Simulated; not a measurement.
# Two states of EuCrH$_{2}$

```
CELL_PARAMETERS angstrom
1.65763 0.95704 6.06020
-1.65763 2.87110 0.00000
1.65763 4.78517 -6.06020
ATOMIC_POSITIONS crystal
Eu 0.00000 0.50000 0.50000
Eu 0.50000 0.50000 0.00000
Cr 0.00000 0.00000 0.00000
Cr 0.50000 0.00000 0.50000
H 0.03240 0.26620 0.23380
H 0.53240 0.26620 0.73380
H 0.46760 0.73380 0.26620
H 0.96760 0.73380 0.76620
```

Method: PBE; PAW, plane waves to 420 eV, 4×8×4 Γ-centred mesh, fermi-dirac occupations (width 0.1 eV), atoms fixed.

State A: Eu1 down, Eu2 up, Cr3 down, Cr4 up (collinear spin). State B: Eu1 down, Eu2 down, Cr3 up, Cr4 down (collinear spin).

**Question.** Compare the two self-consistent states.

**Answer.** They are level within 1 meV an atom.

| state | free energy (meV/atom) | largest moment in a small sphere (μB) | net moment (μB/cell) | gap on mesh (eV) | pressure (GPa) | largest force (eV/Å) |
| --- | --- | --- | --- | --- | --- | --- |
| A | 0.0 | 6.64 | 0.00 | metal | -5.9 | 0.20 |
| B | 1.0 | 6.76 | 14.90 | metal | -5.5 | 0.23 |

Origin: a known structure type with other elements, at an estimated volume, so it need not be a known compound. Caveats: the k mesh is coarse if the cell is a metal; f shells without a U or exact exchange are poorly placed.

Of two timed runs behind this (inputs of 8 atoms), the shorter needed 3.7 min of wall time and the longer 5.1 min, on one thread (processor not recorded). The program was a development build.
